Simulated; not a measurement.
# BaGe3: pressure and energy above given cell against volume ratio

Plane-wave density functional theory, PAW datasets, Gaussian smearing 0.05 eV: equation of state, the given cell scaled in volume with shape and atoms relaxed at each volume. The results are calculated, by an electronic-structure code.

The cell before it is scaled or strained (space group Pm-3m, No. 221):
```
cell vectors (Å)
   4.6345     0.0000     0.0000
   0.0000     4.6345     0.0000
   0.0000     0.0000     4.6345
atoms (fractions of the cell vectors)
Ba  0.00000  0.00000  0.00000
Ge  0.00000  0.50000  0.50000
Ge  0.50000  0.50000  0.00000
Ge  0.50000  0.00000  0.50000
```

Settings of every row: paw set soft_2; functional PBE; spin treatment none; moment partition spheres; spin axis none; wave cutoff 420 eV; k mesh 8x8x8; symmetry use detected.

Atom hubbard u: 0 on all atoms.

Limits: no spin-orbit coupling, which can matter with elements this heavy; the cell comes from a prototype or a list of computed structures and needn't be the stable phase.

```
row  volume ratio  V (Å³/atom)  pressure (GPa)  energy above given cell (meV per atom)
  1         0.945       23.517           2.989                                    12.1
  2          0.96       23.891           2.082                                     6.2
  3          0.98       24.389           0.983                                    1.48
  4             1       24.886               0                                       0
  5          1.02       25.384          -0.877                                    1.42
  6          1.04       25.882               ?                                       ?
  7          1.07       26.628          -2.678                                   15.62
  8           1.1       27.375          -3.542                                   30.16
```

Question: what pressure and energy above given cell should row 6 give?

Worked fit of pressure. Take u = (V_r/V)^(2/3) − 1 with V_r = 24.886 Å³ an atom, which is twice the finite (Eulerian) strain; such expansions in the strain, on which the Birch-Murnaghan equation of state is built, carry the rest volume and the bulk modulus. The shown rows have u = 0.03844, 0.02758, 0.01354, 0, -0.01312, -0.0441, -0.06157. Least squares give pressure = 0.0016 + 69.545 × u + 206.3 × u² + 184.1 × u³ GPa; a parabola predicts inner rows, each left out in turn, worse (root mean square 0.0066 against 0.0034 GPa). The rows lie off it by -0.001, 0.002, 0.001, -0.002, -0.001, 0.002, -0.001. The pressure vanishes at u = -0.0000, or V = 24.89 Å³ an atom, and there the bulk modulus with shape and atoms relaxed is B = −V dP/dV = (2/3)(1 + u) dP/du = 46.4 GPa. The withheld row has u = -0.02582, so the fit gives 0.0016 + 69.545 × (-0.02582) + 206.3 × (-0.02582)² + 184.1 × (-0.02582)³ = -1.660 GPa.

The calculation gave -1.66 GPa. The fit meets it to the printed digit.

Worked fit of energy above given cell. Take u = (V_r/V)^(2/3) − 1 with V_r = 24.886 Å³ an atom, which is twice the finite (Eulerian) strain; such expansions in the strain, on which the Birch-Murnaghan equation of state is built, carry the rest volume and the bulk modulus. The shown rows have u = 0.03844, 0.02758, 0.01354, 0, -0.01312, -0.0441, -0.06157. Least squares give energy above given cell = 0.007 − 2.07 × u + 8118.6 × u² + 3203 × u³ meV per atom; a parabola predicts inner rows, each left out in turn, worse (root mean square 0.11 against 0.014 meV per atom). The rows lie off it by -0.01, 0.01, 0.00, -0.01, 0.00, 0.01, 0.00. Its lowest point lies at u = 0.0001, or V = 24.88 Å³ an atom, and the curvature there gives the bulk modulus with shape and atoms relaxed, B = (4/9)(1 + u)² E″(u)/V = 46.5 GPa. The withheld row has u = -0.02582, so the fit gives 0.007 − 2.07 × (-0.02582) + 8118.6 × (-0.02582)² + 3203 × (-0.02582)³ = 5.42 meV per atom.

The calculation gave 5.42 meV per atom. The fit meets it to the printed digit.

Timing: 8 of the runs behind this (PBE single point; inputs of 4 atoms) took 2.4 to 16 s of wall time each (median 2.8 s), on 2 threads of Arm Neoverse V2. Launch command: `dft run input.yaml --threads 2 --pin off --max-ram 2662MiB --backend cpu --events-out ev --progress --plain --runs-dir out`. The hosts were shared, and the program was a development build.
